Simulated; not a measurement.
**Equation of state of molybdenum, diamond**

Method: DFT, PBE, plane waves (420 eV) with PAW, scalar-relativistic.

The cell is scaled uniformly from the relaxed one, with fractional coordinates and shape fixed. Energies are extrapolated to zero smearing, pressures are those at the given smearing. Magnetic state: spin not included.

| V (Å³/atom) | E − E₀ (meV/atom) | P (GPa) |
| --- | --- | --- |
| 20.267 | 132.3 | 17.57 |
| 21.189 | 53.6 | 10.47 |
| 22.110 | 11.9 | 4.71 |
| 23.031 | 0.1 | 0.03 |
| 23.952 | 12.6 | -3.81 |
| 24.874 | 45.0 | -6.95 |
| 25.795 | 93.8 | -9.53 |

Task: Fit a third-order Birch-Murnaghan equation.

Result: V₀ = 22.99 Å³/atom, B₀ = 107 GPa, B₀′ = 4.1.

Run times: 7 timed runs behind this (PBE equation of state) took 2.8 to 4.9 s of wall time each (median 3.3 s), on one thread of Intel Xeon Platinum 8259CL (Skylake/Cascade Lake). Shared hosts; development build.
